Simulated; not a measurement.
Input

```yaml
crystal:
  lattice:
    - [0.0, 1.7638406763, 1.7638406763]
    - [1.7638406763, 0.0, 1.7638406763]
    - [1.7638406763, 1.7638406763, 0.0]
  atoms:
    - { symbol: Mn, position: [0.0, 0.0, 0.0] }
hamiltonian:
  xc: rpbe
  pseudopotentials:
    kind: paw
    paw:
      Mn: "pseudopotentials/Mn.paw"
basis:
  ecutwfc: 420
  fft_grid_basis: typed
kpoints:
  mp_grid: { grid: [25, 25, 25], shift: [0, 0, 0] }
magnetization:
  spin_polarized: false
scf:
  occupations: { method: fermi_dirac, width: 0.1 }
```

Output

```
Engine: dft, x86_64-unknown-linux-gnu
Pseudopotentials: kind: paw
Pseudopotential: Mn, paw, valence charge 15, recommended cutoff 420 eV (normal) 
Functional definition: RPBE
  parameter kappa = 0.804
  parameter beta = 0.06672455060314922
  exchange = rpbe_x(kappa = kappa, mu = beta*pi^2/3)
  correlation = pbe_c(beta = beta)
Crystal: 1 atoms, lattice volume = 10.975 Å³
Basis set: ecut = 420 eV, 181 PW (Γ)
Bands: 12, of which v1, the nominal top of the filled ones, is band 8 counted from 1 (7 counted from 0)
Symmetry: 48 space group operations
Space group: Fm-3m (ITA 225), of the structure as read, at distance tolerance 2.2e-5 Å
k-points: 455 of 15625
Non-local potential: Mn, projectors of the file, l = 0: 3, l = 1: 2, l = 2: 3, l = 3: 1
PAW form: soft (Blöchl's): semilocal exchange-correlation on the pseudo side does not see the compensation charge
PAW frozen core: Mn, regenerated for the run's functional, and the local potential with it (the file was generated under x = pbe(κ = 0.804, μ = 0.2195149727645171), c = pbe(β = 0.06672455060314922))
PAW one-centre angular grid: Mn, 590 points (default); XC on 64 Gauss nodes
Initial density: superposition of atomic densities (neutral atoms: chi_scale 0, normalization atom), corrected by the library's trained network
Initial wavefunctions: pseudopotential atomic-orbital guess
Functional: x = rpbe, c = pbe(β = 0.06672455060314922)
SCF iter   1: F=—  HF=-3903.375567 eV  |F-HF|=—  |Δ(HF+E_count)|=         —  Δρ=7.56e-3  dr2=1.25e-3  ethr=1.77e-3  ⟨swp⟩=4.2  Hψ=26145  notcnv=0
SCF iter   2: F=—  HF=-3903.375736 eV  |F-HF|=—  |Δ(HF+E_count)|=   1.69e-4  Δρ=3.80e-3  dr2=2.69e-4  ethr=8.33e-6  ⟨swp⟩=1.1  Hψ=9156  notcnv=0
SCF iter   3: F=—  HF=-3903.375834 eV  |F-HF|=—  |Δ(HF+E_count)|=   9.77e-5  Δρ=2.98e-4  dr2=5.25e-6  ethr=1.79e-6  ⟨swp⟩=1.0  Hψ=5461  notcnv=0
SCF iter   4: F=—  HF=-3903.375830 eV  |F-HF|=—  |Δ(HF+E_count)|=   3.27e-6  Δρ=2.00e-5  dr2=1.83e-8  ethr=3.50e-8  ⟨swp⟩=2.5  Hψ=8761  notcnv=0
iter 5 did not close the SCF: its close was put off for the readings that it lacked (scf_convergence_deferred on its scf_iter line)
SCF iter   5: F=-3903.375830 eV  HF=-3903.375830 eV  |F-HF|=4.41e-10  |Δ(HF+E_count)|=   8.02e-9  Δρ=3.32e-6  dr2=3.43e-10  ethr=1.22e-10  ⟨swp⟩=2.2  Hψ=8183  notcnv=0
SCF iter   6: F=-3903.375830 eV  HF=-3903.375830 eV  |F-HF|=9.09e-13  |Δ(HF+E_count)|=  5.00e-10  Δρ=1.49e-7  dr2=6.69e-13  ethr=2.29e-12  ⟨swp⟩=1.1  Hψ=15030  notcnv=0
SCF 1 converged in 6 iterations: F = -3903.375830 eV  dr2 = 6.69e-13
SCF converged after 6 iterations
Free energy (F): -3903.375830 eV
Harris-Foulkes:  -3903.375830 eV  (|F-HF|=9.09e-13)
Internal energy: -3903.325260 eV  (E = F + TS)
E sigma→0 (E₀):  -3903.350545 eV
Entropy (-TS):   -0.050570 eV (-50.570 meV/atom)
Fermi energy:    19.947210 eV
--- Per-component energies (eV) ---
  E_band       = -163.487198
  E_kinetic    = 307.622072
  E_local      = -1582.538801  (includes V_loc(G=0)·N_el)
  E_nonlocal   = 235.446604
  E_hartree    = 658.079724
  E_xc         = -115.657187
  E_vxc        = -148.035646  (∫ρ·V_xc dr)
  E_paw        = -1300.795836  (= ΣΔE_a)
  E_vpaw       = -292.140893  (= ΣTr[D̂ρ^β])
  E_aug_tail   = -0.000009  (compensation charges beyond the density's cutoff)
  E_ewald      = -2105.432140
  E_core_change = -0.049688  (= ΣΔE_core)
  E_smearing   = -0.050570  (= −TS)
  E_closure    = 0.000000  (closes the sum)
  Σ components = -3903.375830   (vs F -3903.375830, Δ=0.00e0)
```

Command:

```sh
dft run input.yaml --threads 2 --pin off --max-ram 5120MiB --backend cpu --events-out ev --progress --plain --runs-dir out
```

On 2 threads of Intel(R) Xeon(R) Platinum 8259CL CPU @ 2.50GHz (Skylake/Cascade Lake) (shared host) this took about 2.7 s of wall time and 4.7 s of CPU time.
